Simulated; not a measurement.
Relaxing carbon (A15)

Theory: DFT, BLYP, plane waves (420 eV) with PAW, scalar-relativistic. (PAW data from PBE, frozen cores regenerated.)

k-point mesh 7×7×7, Fermi-Dirac smearing 0.1 eV, no spin polarisation. Cell and atoms relax.

Starting structure:

```cif
data_structure
_symmetry_space_group_name_H-M 'P 1'
_symmetry_Int_Tables_number 1
_cell_length_a 3.7546
_cell_length_b 3.7546
_cell_length_c 3.7546
_cell_angle_alpha 90.000
_cell_angle_beta 90.000
_cell_angle_gamma 90.000
_cell_volume 52.93
loop_
_atom_site_label
_atom_site_type_symbol
_atom_site_fract_x
_atom_site_fract_y
_atom_site_fract_z
_atom_site_occupancy
C1 C 0.00000 0.00000 0.00000 1
C2 C 0.50000 0.50000 0.50000 1
C3 C 0.25000 0.00000 0.50000 1
C4 C 0.75000 0.00000 0.50000 1
C5 C 0.50000 0.25000 0.00000 1
C6 C 0.50000 0.75000 0.00000 1
C7 C 0.00000 0.50000 0.25000 1
C8 C 0.00000 0.50000 0.75000 1
```

The pressure at the start is 36.6 GPa. By how much does the volume change?

From 6.62 to 8.17 Å³ per atom, 23.5 %. The final cell has a = 4.028 Å.

How much energy does the relaxation gain?

149.1 meV per atom.

Path of the relaxation (the plane waves are chosen anew near the end, which can shift the energy a little):

```
step  E − E(final) (meV/atom)  V (Å³/atom)  P (GPa)  max force (eV/Å)
   0                   149.10        6.616    36.58             0.000
   1                    48.81        7.254    16.31             0.000
   2                    16.22        7.864     2.80             0.000
   3                    15.37        8.003     0.33             0.000
   4                    15.41        8.022     0.01             0.000
   5                     0.99        8.022     2.15             0.000
   6                     0.67        8.151     0.24             0.000
   7                     0.74        8.168     0.01             0.000
   8                     0.00        8.168     0.03             0.000
```

Timing: the BLYP relaxation behind this (8 atoms in its input) took 4.9 s of wall time on 4 threads of Arm Neoverse V1, with a peak memory of 0.35 GiB. Command: `dft run input.yaml --threads 4 --pin off --max-ram 8192MiB --backend cpu --events-out ev --progress --plain --runs-dir out`. The host was shared, so the time is rough. The program was a development build.
